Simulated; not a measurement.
# Relaxing CuI

Method: DFT PBE, scalar-relativistic, plane waves, PAW. Cutoff 420 eV, Γ-centred k mesh, Gaussian smearing, no spin polarisation in the final step.

This is the end of a relaxation of cell and atoms.

```
CELL_PARAMETERS angstrom
4.38868 0.00000 0.00000
-2.19434 3.80071 0.00000
0.00000 0.00000 8.20258
ATOMIC_POSITIONS crystal
Cu 0.33333 0.66667 0.25000
Cu 0.66667 0.33333 0.75000
I 0.33333 0.66667 0.75000
I 0.66667 0.33333 0.25000
```

Formation energies are uncorrected and refer to the elements' standard structures at the same level.

Problem. What space group does it have?

Solution. P6_3/mmc (No. 194). Conventional cell: a = 4.389 Å, c = 8.203 Å. Cu has 3 I at 2.53 Å; I is coordinated by 3 Cu at 2.53 Å.

Problem. How far does it lie from the elements in energy?

Solution. -0.067 eV/atom.

Problem. Is it a metal?

Solution. No, the gap on the 6×6×4 mesh is 1.15 eV.

The final run used a 6×6×4 mesh on its 4-atom cell and 0.02 eV smearing. No dispersion correction is applied, so the spacing between layers, chains or molecules is poorly fixed, and with it the volume and density. Spin–orbit coupling is left out. The cell came from a trial start, so CuI may not exist in this structure.

Cost: 3 runs of about 0.96 core-minutes in all, on Intel Xeon 6975P-C (Granite Rapids) (shared hosts).